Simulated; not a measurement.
# V/MgO/Au: conductance against the thickness of the layer, part 4 of 7

Wanted: T(E), the conductance and its decay constant for V/MgO/Au. The lower electrode is V bcc(001), the upper one Au fcc(001); the barrier is MgO rock salt(001) (non-polar). In the first transport cell, after relaxation, the nearest pair of electrode and barrier is V–O at 2.01 Å, along the normal, at the lower face and Au–Mg at 3.04 Å, along the normal, at the upper one. All share a net of side 3.005 Å, which strains the lower electrode by +0.8 %, the upper one by +2.2 % and the barrier by +0.0 %, against typed lattice constants near PBE's. The first steps treat the bulk electrodes alone.

PBE DFT, plane waves, PAW files (the session's first sound run).

So far, transmission at the Fermi level (a spin, zone mean): step 5 (transmission over a wide range of energy) 1.6e-5. Also channels of the lower lead: step 5 2.41.

## 6. Conductance, atomic planes in the barrier 2, gap between the electrodes 7.36 Å

Level of this step: PBE DFT, plane waves, PAW files; ballistic transmission by layer matching between semi-infinite leads.

System of this step: V/MgO/Au. The cell holds 23 atoms: 11 V, 2 O, 2 Mg and 8 Au. Its edges and angles: a = 3.005 Å, b = 3.005 Å, c = 50.143 Å, α = 90.0°, β = 90.0°, γ = 90.0°. Regions: left electrode, 11 atoms (11 V); barrier, 4 atoms (2 O and 2 Mg); right electrode, 8 atoms (8 Au). Vacuum lies along c.

The conductance needs T(E) within ten thermal energies of the Fermi level, on steps under 1.5 kT, and a finer mesh (28×28), since the current can rest on few wavevectors.

File input.yaml:

```yaml
crystal:
  lattice:
    - [3.005, 0.0, 0.0]
    - [0.0, 3.005, 0.0]
    - [0.0, 0.0, 50.1432116834]
  atoms:
    - { symbol: V, position: [0.0, 0.0, 0.1396001525] }
    - { symbol: V, position: [0.5, 0.5, 0.1694356401] }
    - { symbol: V, position: [0.0, 0.0, 0.1992711276] }
    - { symbol: V, position: [0.5, 0.5, 0.2291066151] }
    - { symbol: V, position: [0.0, 0.0, 0.2589421027] }
    - { symbol: V, position: [0.5, 0.5, 0.2887775902] }
    - { symbol: V, position: [0.0, 0.0, 0.3186130778] }
    - { symbol: V, position: [0.5, 0.5, 0.3484485653] }
    - { symbol: V, position: [0.0, 0.0, 0.3782840528] }
    - { symbol: V, position: [0.5, 0.5, 0.4081195404] }
    - { symbol: V, position: [0.0, 0.0, 0.4350265746] }
    - { symbol: O, position: [0.0, 0.0, 0.4751863494] }
    - { symbol: Mg, position: [0.5, 0.5, 0.4768858571] }
    - { symbol: O, position: [0.5, 0.5, 0.5177520536] }
    - { symbol: Mg, position: [0.0, 0.0, 0.5210800652] }
    - { symbol: Au, position: [0.0, 0.0, 0.5817925815] }
    - { symbol: Au, position: [0.5, 0.5, 0.6214160237] }
    - { symbol: Au, position: [0.0, 0.0, 0.661246661] }
    - { symbol: Au, position: [0.5, 0.5, 0.7010772983] }
    - { symbol: Au, position: [0.0, 0.0, 0.7409079356] }
    - { symbol: Au, position: [0.5, 0.5, 0.7807385729] }
    - { symbol: Au, position: [0.0, 0.0, 0.8205692102] }
    - { symbol: Au, position: [0.5, 0.5, 0.8603998475] }
kpoints:
  mp_grid: { grid: [10, 10, 1] }
scf:
  occupations: { method: fermi_dirac, width: 0.1 }
  max_iter: 150
hamiltonian:
  xc: pbe
output:
  transmission:
    kmesh: [28, 28]
    e_range: [-0.26, 0.27]
    de: 0.0375
    leads: [[4, 5], [19, 20]]
```

Run with:

```sh
$ dft run input.yaml --threads 4 --pin off --max-ram 12288MiB --backend cpu --events-out ev --progress --plain --runs-dir out
```

Numbers of over 12 decimals in the logs are rounded to 6 here.

The program printed:

```text
[...]
Crystal: 23 atoms, lattice volume = 452.794 Å³
Basis set: ecut = 420 eV, 8687 PW (Γ)
Bands: 197, of which v1, the nominal top of the filled ones, is band 164 counted from 1 (163 counted from 0)
Symmetry: 8 space group operations
[...]
k-points: 21 of 100
[...]
SCF iter   1: F=—  HF=-142216.838820 eV  |F-HF|=—  |Δ(HF+E_count)|=         —  Δρ=2.68e-2  dr2=1.24e2  ethr=1.77e-3  ⟨swp⟩=6.3  Hψ=14779  notcnv=0  defer=3
[...]
SCF iter  11: F=-142216.304301 eV  HF=-142216.304301 eV  |F-HF|=1.38e-8  |Δ(HF+E_count)|=   1.69e-9  Δρ=1.06e-6  dr2=2.14e-8  ethr=3.06e-11  ⟨swp⟩=5.9  Hψ=9639  notcnv=0
SCF 1 converged in 11 iterations: F = -142216.304301 eV  dr2 = 2.14e-8
[...]
transmission: 420 of 4200 steps passed
transmission: 840 of 4200 steps passed
[...]
transmission: 4200 of 4200 steps passed
SCF converged after 11 iterations
Free energy (F): -142216.304301 eV
[...]
Internal energy: -142215.622874 eV  (E = F + TS)
E sigma→0 (E₀):  -142215.963588 eV
Entropy (-TS):   -0.681427 eV (-29.627 meV/atom)
Fermi energy:    11.298728 eV
[...]
--- Band table (eV; the first three rows and the last of 21) ---
  k-point 0: bands = [... 160 lower, 11.6005, 11.6687, 11.6687, 11.6883, 11.6883, 11.6984, 11.6984, 11.7259, ... 29 higher]
  k-point 1: bands = [... 160 lower, 11.3858, 11.4491, 11.4652, 11.5601, 11.5672, 11.6437, 11.6582, 11.7718, ... 29 higher]
  k-point 2: bands = [... 160 lower, 11.1266, 11.2637, 11.2820, 11.3270, 11.4204, 11.5817, 11.5956, 11.7346, ... 29 higher]
  k-point 20: bands = [... 160 lower, 11.5889, 12.3149, 12.3149, 12.6041, 12.6041, 12.8733, 13.4278, 13.4278, ... 29 higher]
--- Transmission ---
  basis      : 81 plane waves across, 35 finite elements along
  points     : 120, standing for a mesh of 28 x 28
  filling    : by the input's occupations and mesh, since the crystals that have channels conduct as metals do. If one of these is a semiconductor, that mesh has misplaced its level
[...]
filled         : 5.7 meV over the level at which it is neutral
    channels       : 2.544643e0 a spin
    conductance    : 2.1900e15 S/m² at 300 K; may be off by some 0.0 % by where its bands' edges are placed, 2.5 % from the k-mesh, 0.6 % from the distance to neutral
    slowest decay  : 0.0175 /Å at (0.3571, 0.2857)
[...]
filled         : 17.1 meV under the level at which it is neutral
    channels       : 1.011480e0 a spin
[...]
slowest decay  : 0.0394 /Å at (0.4643, 0.4286)
  junction   : crystal 0 to crystal 1, 14.43 to 35.45 Å
    transmission   : 5.153896e-3 a spin
    conductance    : 4.5856e12 S/m² at 300 K (4.3787e12 on every other point, 4.5573e12 on every other energy)
    error estimate : 0.6 % from the energy spacing and 19.9 % from band edges of the leads and from resonances (wavevectors taken as independent; lower de), 7.0 % from the k-mesh, 32.7 % from the steps of its leads' Hamiltonians or their offsets (lay more layers), 1.3 % from the distance to neutral
    resistance     : 2.1727e-1 Ω µm² beyond half of each lead's own
```

Elapsed: 3.9 min, on 4 threads of Arm Neoverse V2, shared host; peak memory 2.8 GiB; 14 min of CPU time.

Numbers from this step:

```
free energy                                         : -142216.3043 eV
Fermi energy                                        : 11.30 eV
transmission at the Fermi level (a spin, zone mean) : 0.005154
channels of the lower lead                          : 2.545
channels of the upper lead                          : 1.011
potential step in the lower lead                    : 16.6 meV
ballistic conductance of the lower lead             : 2.19e15 S/m²
potential step in the upper lead                    : 11.6 meV
ballistic conductance of the upper lead             : 8.67e14 S/m²
junction conductance                                : 4.59e12 S/m²
error estimates by source, in the log's order       : 0.6, 19.9, 7, 32.7, 1.3 %
resistance-area product beyond the leads            : 0.2173 Ω um²
```

One spin. Transmission, zone mean against energy, zero at the Fermi level:

```
energy (eV)  transmission, zone mean
     -0.260                  0.00683
     -0.223                  0.00679
     -0.185                  0.00620
     -0.147                  0.00619
     -0.110                  0.00555
     -0.072                  0.00602
     -0.035                  0.00545
      0.003                  0.00515
      0.040                  0.00518
      0.077                  0.00488
      0.115                  0.00496
      0.152                  0.00481
      0.190                  0.00471
      0.228                  0.00481
      0.265                  0.00468
```

One spin. Table of open channels, zone mean by energy, zero at the Fermi level:

```
energy (eV)  lower lead  upper lead
     -0.260        2.84       0.955
     -0.223        2.93       0.966
     -0.185        2.89       0.976
     -0.147        2.84       0.991
     -0.110        2.78        1.00
     -0.072        2.73       0.991
     -0.035        2.64        1.01
      0.003        2.54        1.01
      0.040        2.42        1.01
      0.077        2.32        1.02
      0.115        2.25        1.01
      0.152        2.18        1.01
      0.190        2.12        1.02
      0.228        1.99        1.02
      0.265        1.89        1.03
```

Transmission over k1 and k2. At 0.0025 eV from the Fermi level.

Values in units of 1e-2, 12 rows by 16 columns, each cell a mean:
```
0.0 0.1 0.1 0.0 0.0 0.2 1.3 2.1 1.8 2.0 0.7 0.1 0.0 0.0 0.1 0.0
0.0 0.1 0.0 0.0 0.0 0.1 1.1 2.5 2.8 2.0 0.5 0.0 0.0 0.0 0.0 0.1
0.0 0.0 0.0 0.0 0.0 0.1 0.4 1.2 1.8 0.8 0.2 0.0 0.0 0.0 0.0 0.0
0.1 0.1 0.1 0.0 0.1 0.1 0.2 0.2 0.1 0.2 0.2 0.1 0.0 0.0 0.1 0.1
0.9 1.5 1.3 0.6 0.3 0.3 0.7 0.2 0.2 0.4 0.6 0.2 0.4 0.8 1.5 1.3
0.7 2.1 2.8 2.3 0.5 0.2 0.3 0.0 0.0 0.1 0.3 0.1 1.3 2.7 2.6 1.8
0.8 2.2 2.4 1.5 0.5 0.3 0.3 0.0 0.1 0.1 0.4 0.2 0.9 1.9 2.4 1.9
0.5 0.7 0.5 0.2 0.2 0.2 0.6 0.3 0.3 0.4 0.4 0.1 0.2 0.3 0.6 0.6
0.0 0.0 0.0 0.0 0.0 0.1 0.2 0.4 0.4 0.3 0.2 0.1 0.0 0.0 0.0 0.1
0.0 0.0 0.0 0.0 0.0 0.1 0.6 1.9 2.7 1.3 0.3 0.0 0.0 0.0 0.0 0.0
0.0 0.1 0.0 0.0 0.0 0.2 1.3 2.5 2.5 2.2 0.7 0.1 0.0 0.0 0.1 0.1
0.0 0.0 0.0 0.0 0.0 0.2 1.0 1.1 0.9 1.2 0.6 0.1 0.0 0.0 0.0 0.0
```
Columns: k1 (b1) from -0.5 to 0.464; rows upwards: k2 (b2) from -0.5 to 0.464.

G = 4.6e12 S/m² (1/G = 0.218 Ω µm²). The largest error estimate is 33 %, from the leads' potential steps. In the worse lead the potential repeats within 17 meV, which the program lets pass, though it still puts 33 % of error on the junction's conductance through them. By hand, Landauer's formula with T at one energy: G = (e²/h) ΣT / A = 3.874e-5 S × 0.0103 / 9.030 Å² = 4.4e12 S/m², with T summed over both spins. The printed value averages T over the Fermi window and is 1.0 times this.

## 7. Conductance, atomic planes in the barrier 3, gap between the electrodes 9.54 Å

System of this step: V/MgO/Au. The cell holds 25 atoms: 11 V, 3 O, 3 Mg and 8 Au. Cell: a = 3.005 Å, b = 3.005 Å, c = 52.327 Å, α = 90.0°, β = 90.0°, γ = 90.0°. Regions: left electrode, 11 atoms (11 V); barrier, 6 atoms (3 O and 3 Mg); right electrode, 8 atoms (8 Au). Vacuum lies along c.

Barrier layers are added or taken out in the middle, and the relaxed faces stay.

File input.yaml:

```yaml
crystal:
  lattice:
    - [3.005, 0.0, 0.0]
    - [0.0, 3.005, 0.0]
    - [0.0, 0.0, 52.326837285]
  atoms:
    - { symbol: V, position: [0.0, 0.0, 0.133774567] }
    - { symbol: V, position: [0.5, 0.5, 0.1623650044] }
    - { symbol: V, position: [0.0, 0.0, 0.1909554418] }
    - { symbol: V, position: [0.5, 0.5, 0.2195458793] }
    - { symbol: V, position: [0.0, 0.0, 0.2481363167] }
    - { symbol: V, position: [0.5, 0.5, 0.2767267541] }
    - { symbol: V, position: [0.0, 0.0, 0.3053171916] }
    - { symbol: V, position: [0.5, 0.5, 0.333907629] }
    - { symbol: V, position: [0.0, 0.0, 0.3624980664] }
    - { symbol: V, position: [0.5, 0.5, 0.3910885038] }
    - { symbol: V, position: [0.0, 0.0, 0.4168726938] }
    - { symbol: O, position: [0.0, 0.0, 0.4553565807] }
    - { symbol: Mg, position: [0.5, 0.5, 0.4569851671] }
    - { symbol: O, position: [0.5, 0.5, 0.4961924313] }
    - { symbol: Mg, position: [0.0, 0.0, 0.499029183] }
    - { symbol: O, position: [0.0, 0.0, 0.5378765063] }
    - { symbol: Mg, position: [0.5, 0.5, 0.5410656383] }
    - { symbol: Au, position: [0.5, 0.5, 0.5992445904] }
    - { symbol: Au, position: [0.0, 0.0, 0.6372145261] }
    - { symbol: Au, position: [0.5, 0.5, 0.6753830106] }
    - { symbol: Au, position: [0.0, 0.0, 0.7135514951] }
    - { symbol: Au, position: [0.5, 0.5, 0.7517199796] }
    - { symbol: Au, position: [0.0, 0.0, 0.789888464] }
    - { symbol: Au, position: [0.5, 0.5, 0.8280569485] }
    - { symbol: Au, position: [0.0, 0.0, 0.866225433] }
kpoints:
  mp_grid: { grid: [10, 10, 1] }
scf:
  occupations: { method: fermi_dirac, width: 0.1 }
  max_iter: 150
hamiltonian:
  xc: pbe
output:
  transmission:
    kmesh: [28, 28]
    e_range: [-0.26, 0.27]
    de: 0.0375
    leads: [[4, 5], [21, 22]]
```

The program printed:

```text
[...]
Crystal: 25 atoms, lattice volume = 472.513 Å³
Basis set: ecut = 420 eV, 9039 PW (Γ)
Bands: 206, of which v1, the nominal top of the filled ones, is band 172 counted from 1 (171 counted from 0)
Symmetry: 8 space group operations
[...]
k-points: 21 of 100
[...]
SCF iter   1: F=—  HF=-144710.865744 eV  |F-HF|=—  |Δ(HF+E_count)|=         —  Δρ=2.47e-2  dr2=1.13e2  ethr=1.77e-3  ⟨swp⟩=6.7  Hψ=15360  notcnv=0  defer=2
[...]
SCF iter  11: F=-144710.360775 eV  HF=-144710.360775 eV  |F-HF|=1.30e-8  |Δ(HF+E_count)|=   6.08e-9  Δρ=1.60e-6  dr2=2.16e-8  ethr=2.92e-11  ⟨swp⟩=8.0  Hψ=10843  notcnv=0
SCF 1 converged in 11 iterations: F = -144710.360775 eV  dr2 = 2.16e-8
[...]
transmission: 456 of 4560 steps passed
transmission: 912 of 4560 steps passed
[...]
transmission: 4560 of 4560 steps passed
SCF converged after 11 iterations
Free energy (F): -144710.360775 eV
[...]
Internal energy: -144709.679390 eV  (E = F + TS)
E sigma→0 (E₀):  -144710.020082 eV
Entropy (-TS):   -0.681385 eV (-27.255 meV/atom)
Fermi energy:    11.237300 eV
[...]
--- Band table (eV; the first three rows and the last of 21) ---
  k-point 0: bands = [... 168 lower, 11.5382, 11.6052, 11.6052, 11.6249, 11.6249, 11.6364, 11.6364, 11.6644, ... 30 higher]
  k-point 1: bands = [... 168 lower, 11.3240, 11.3869, 11.4025, 11.4984, 11.5051, 11.5810, 11.5963, 11.7029, ... 30 higher]
  k-point 2: bands = [... 168 lower, 11.0642, 11.2018, 11.2190, 11.2645, 11.3572, 11.5187, 11.5340, 11.6721, ... 30 higher]
  k-point 20: bands = [... 168 lower, 11.5250, 12.2509, 12.2509, 12.5437, 12.5437, 12.8120, 13.3474, 13.3474, ... 30 higher]
--- Transmission ---
  basis      : 81 plane waves across, 38 finite elements along
  points     : 120, standing for a mesh of 28 x 28
[...]
filled         : 5.6 meV over the level at which it is neutral
    channels       : 2.544643e0 a spin
[...]
slowest decay  : 0.0171 /Å at (0.3571, 0.2857)
[...]
filled         : 15.3 meV under the level at which it is neutral
    channels       : 1.011480e0 a spin
[...]
slowest decay  : 0.0386 /Å at (0.4643, 0.4286)
  junction   : crystal 0 to crystal 1, 14.43 to 37.64 Å
    transmission   : 2.711312e-4 a spin
[...]
resistance     : 3.8570e0 Ω µm² beyond half of each lead's own
```

Run time: 4.1 min. Hardware: 4 threads; peak memory 2.9 GiB; 15 min of CPU time.

This step gave:

* free energy: -144710.3608 eV
* Fermi energy: 11.24 eV
* transmission at the Fermi level (a spin, zone mean): 2.71e-4
* potential step in the lower lead: 16.5 meV
* potential step in the upper lead: 11.8 meV
* ballistic conductance of the upper lead: 8.68e14 S/m²
* junction conductance: 2.59e11 S/m²
* error estimates by source, in the log's order: 2.5, 61.3, 12.4, 49.9, 1.3 %
* resistance-area product beyond the leads: 3.857 Ω um²

One spin. Transmission, zone mean against energy, zero at the Fermi level:

```
energy (eV)  transmission, zone mean
     -0.260                   2.3e-4
     -0.223                   2.5e-4
     -0.185                   2.7e-4
     -0.147                   2.9e-4
     -0.110                   2.9e-4
     -0.072                   3.6e-4
     -0.035                   3.0e-4
      0.003                   2.7e-4
      0.040                   2.9e-4
      0.077                   2.6e-4
      0.115                   3.0e-4
      0.152                   2.8e-4
      0.190                   2.8e-4
      0.228                   3.2e-4
      0.265                   2.9e-4
```

One spin. Open channels, zone mean against energy, zero at the Fermi level:

```
energy (eV)  lower lead  upper lead
     -0.260        2.84       0.955
     -0.223        2.93       0.966
     -0.185        2.89       0.976
     -0.147        2.84       0.991
     -0.110        2.78       0.991
     -0.072        2.73       0.991
     -0.035        2.64        1.01
      0.003        2.54        1.01
      0.040        2.42        1.01
      0.077        2.32        1.02
      0.115        2.25        1.01
      0.152        2.18        1.01
      0.190        2.12        1.02
      0.228        1.99        1.02
      0.265        1.89        1.03
```

Transmission over k1 and k2. At 0.0025 eV from the Fermi level; zeros and values more than six decades under the largest are shown at that floor.

log10 of the mean of each cell; the least values stand at a floor. Values, 12 rows by 16 columns:
```
-5.8 -4.8 -4.9 -5.9 -5.2 -4.1 -3.5 -3.3 -3.3 -3.4 -3.8 -4.4 -5.9 -5.3 -4.7 -5.0
-5.2 -5.0 -5.7 -6.0 -4.7 -4.2 -3.5 -3.0 -2.9 -3.2 -3.8 -4.4 -5.3 -5.9 -5.4 -4.9
-5.3 -6.2 -5.4 -5.6 -5.6 -4.7 -3.6 -2.9 -2.7 -3.2 -4.0 -5.1 -5.9 -5.4 -5.7 -5.8
-4.5 -4.2 -4.2 -4.7 -4.9 -4.3 -3.7 -3.5 -3.6 -3.5 -3.9 -4.5 -5.0 -4.5 -4.2 -4.3
-3.6 -3.5 -3.4 -3.4 -3.6 -3.6 -3.1 -3.6 -3.4 -3.3 -3.2 -3.7 -3.6 -3.4 -3.5 -3.5
-3.7 -3.3 -3.0 -2.7 -3.0 -3.6 -3.4 -4.0 -4.3 -3.7 -3.4 -3.6 -2.7 -2.8 -3.2 -3.3
-3.6 -3.3 -3.1 -2.9 -3.2 -3.5 -3.4 -4.1 -3.8 -3.8 -3.3 -3.6 -3.0 -2.9 -3.2 -3.3
-3.8 -3.8 -3.8 -4.0 -4.1 -3.8 -3.2 -3.5 -3.5 -3.3 -3.4 -4.0 -4.1 -3.8 -3.8 -3.8
-5.0 -4.7 -4.6 -5.1 -5.4 -4.6 -3.7 -3.2 -3.1 -3.4 -4.0 -4.9 -5.6 -4.8 -4.5 -4.9
-5.7 -5.7 -6.1 -5.9 -5.0 -4.5 -3.5 -2.8 -2.7 -3.1 -3.9 -4.7 -5.5 -5.9 -6.1 -5.5
-5.2 -4.7 -5.3 -6.3 -4.8 -4.1 -3.5 -3.2 -3.2 -3.3 -3.8 -4.3 -5.7 -5.8 -5.0 -4.7
-8.5 -5.2 -5.1 -5.9 -5.2 -4.2 -3.6 -3.6 -3.6 -3.5 -3.7 -4.7 -5.4 -5.4 -5.0 -5.7
```
Columns: k1 (b1) from -0.5 to 0.464; rows upwards: k2 (b2) from -0.5 to 0.464.

G = 2.6e11 S/m² (1/G = 3.86 Ω µm²), 0.057 times the step before of this kind. Apart from band edges and resonances, the largest error estimate is 50 %, from the leads' potential steps. For edges and narrow resonances that could lie between the energies solved the program puts 61 %, while dropping every other energy moves G by 2.5 %. In the worse lead the potential repeats within 16 meV, which the program lets pass, though it still puts 50 % of error on the junction's conductance through them.

## 8. Conductance on a fine mesh, 27 atoms

System of this step: V/MgO/Au. The cell holds 27 atoms: 11 V, 4 O, 4 Mg and 8 Au. Cell: a = 3.005 Å, b = 3.005 Å, c = 54.510 Å, α = 90.0°, β = 90.0°, γ = 90.0°. Regions: left electrode, 11 atoms (11 V); barrier, 8 atoms (4 O and 4 Mg); right electrode, 8 atoms (8 Au). Vacuum lies along c.

Barrier layers are added or taken out in the middle, and the relaxed faces stay.

File input.yaml:

```yaml
crystal:
  lattice:
    - [3.005, 0.0, 0.0]
    - [0.0, 3.005, 0.0]
    - [0.0, 0.0, 54.5104628866]
  atoms:
    - { symbol: V, position: [0.0, 0.0, 0.1284157138] }
    - { symbol: V, position: [0.5, 0.5, 0.1558608516] }
    - { symbol: V, position: [0.0, 0.0, 0.1833059894] }
    - { symbol: V, position: [0.5, 0.5, 0.2107511273] }
    - { symbol: V, position: [0.0, 0.0, 0.2381962651] }
    - { symbol: V, position: [0.5, 0.5, 0.2656414029] }
    - { symbol: V, position: [0.0, 0.0, 0.2930865408] }
    - { symbol: V, position: [0.5, 0.5, 0.3205316786] }
    - { symbol: V, position: [0.0, 0.0, 0.3479768164] }
    - { symbol: V, position: [0.5, 0.5, 0.3754219543] }
    - { symbol: V, position: [0.0, 0.0, 0.4001732596] }
    - { symbol: O, position: [0.0, 0.0, 0.4371155269] }
    - { symbol: Mg, position: [0.5, 0.5, 0.438678874] }
    - { symbol: O, position: [0.5, 0.5, 0.4762050464] }
    - { symbol: Mg, position: [0.0, 0.0, 0.4791491501] }
    - { symbol: O, position: [0.0, 0.0, 0.5163743752] }
    - { symbol: Mg, position: [0.5, 0.5, 0.51909749] }
    - { symbol: O, position: [0.5, 0.5, 0.5563886348] }
    - { symbol: Mg, position: [0.0, 0.0, 0.5594500139] }
    - { symbol: Au, position: [0.0, 0.0, 0.6152983849] }
    - { symbol: Au, position: [0.5, 0.5, 0.6517472893] }
    - { symbol: Au, position: [0.0, 0.0, 0.6883867888] }
    - { symbol: Au, position: [0.5, 0.5, 0.7250262883] }
    - { symbol: Au, position: [0.0, 0.0, 0.7616657878] }
    - { symbol: Au, position: [0.5, 0.5, 0.7983052872] }
    - { symbol: Au, position: [0.0, 0.0, 0.8349447867] }
    - { symbol: Au, position: [0.5, 0.5, 0.8715842862] }
kpoints:
  mp_grid: { grid: [10, 10, 1] }
scf:
  occupations: { method: fermi_dirac, width: 0.1 }
  max_iter: 150
hamiltonian:
  xc: pbe
output:
  transmission:
    kmesh: [28, 28]
    e_range: [-0.26, 0.27]
    de: 0.0375
    leads: [[4, 5], [23, 24]]
```

The program printed:

```text
[...]
Crystal: 27 atoms, lattice volume = 492.231 Å³
Basis set: ecut = 420 eV, 9431 PW (Γ)
Bands: 216, of which v1, the nominal top of the filled ones, is band 180 counted from 1 (179 counted from 0)
Symmetry: 8 space group operations
[...]
k-points: 21 of 100
[...]
channels       : 2.544643e0 a spin
[...]
slowest decay  : 0.0172 /Å at (0.3571, 0.2857)
[...]
filled         : 14.5 meV under the level at which it is neutral
    channels       : 1.011480e0 a spin
[...]
slowest decay  : 0.0382 /Å at (0.4643, 0.4286)
  junction   : crystal 0 to crystal 1, 14.43 to 39.82 Å
    transmission   : 1.934906e-5 a spin
[...]
resistance     : 5.0031e1 Ω µm² beyond half of each lead's own
[key lines of the parts left out:]
SCF converged after 11 iterations
Free energy (F): -147204.437804 eV
Fermi energy:    11.185650 eV
```

Wall time 4.6 min (4 threads); peak memory 3.2 GiB; 16 min of CPU time.

G = 2.0e10 S/m² (1/G = 50.0 Ω µm²), 0.077 times the step before of this kind. Apart from band edges and resonances, the largest error estimate is 60 %, from the leads' potential steps. For edges and narrow resonances that could lie between the energies solved the program puts 136 %, while dropping every other energy moves G by 6.6 %. In the worse lead the potential repeats within 16 meV, which the program lets pass, though it still puts 60 % of error on the junction's conductance through them.

[end of part 4 of 7]

[Logs are printed without paths, hosts, clocks, repeated set-up lines and the standing remarks that a program may print on its own settings, such as how far it seeks lower states.]

[Hosts, paths, dates, database ids (printed as entryN), source tags and the programs' standing remarks are cut or masked in the printed files.]
